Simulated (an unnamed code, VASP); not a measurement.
**Cu2O: VASP beside the unnamed code**

```
CELL_PARAMETERS angstrom
0.00000 2.58206 2.58206
2.58206 0.00000 2.58206
2.58206 2.58206 0.00000
ATOMIC_POSITIONS crystal
Cu 0.25000 0.25000 0.25000
Cu 0.75000 0.75000 0.75000
O 0.00000 0.00000 0.00000
```

Change from the starting cell: species swapped into the TiF2 type (Fm-3m, No. 225).

Alike in both runs: functional PBE; k mesh 6 × 6 × 6; occupations gaussian, width 0.1 eV; collinear spin.

The unnamed code relaxed the structure, and its values are those at the end. VASP's run is a single point on that final structure, the one shown.

|  | VASP | unnamed code |
| --- | --- | --- |
| version | VASP 6.6.1 | unnamed code |
| potentials or method | VASP PAW PBE potentials, release 64 (Cu, O) | scalar-relativistic, plane waves, PAW |
| plane-wave cutoff (eV) | 520 | 420 |
| valence electrons in the cell | 28 | 44 |

|  | VASP | unnamed code | unnamed code less VASP |
| --- | --- | --- | --- |
| gap on the k mesh at the Fermi level (eV) | none | none | - |
| pressure (GPa) | 0.2 | 0.4 | +0.17 |
| net moment per atom (μB) | 0.00 | 0.00 | 0.000 |

A gap of «none» marks a metal or a gap that the smearing closes. The functional is the same, so the differences come from potentials, cutoffs and numerics. The two sets of potentials don't hold the same shells in valence. The unnamed code warned: «seeded_moment_not_kept».

Caveats: semilocal functionals often make such compounds metallic where correlation or magnetic order opens a gap, which also shifts bond lengths.

Run times:

- unnamed code: 12 s of wall time on 1 thread of an Arm Neoverse V1, started by `dft run input.yaml --threads 1 --pin off --max-ram 2048MiB --backend cpu --events-out ev --progress --plain --runs-dir out`.

Each time is that of a single run on a shared host, so it is rough. The unnamed code's time covers its whole relaxation, of 5 steps. The unnamed code was a development build. These times show the scale of the cost.
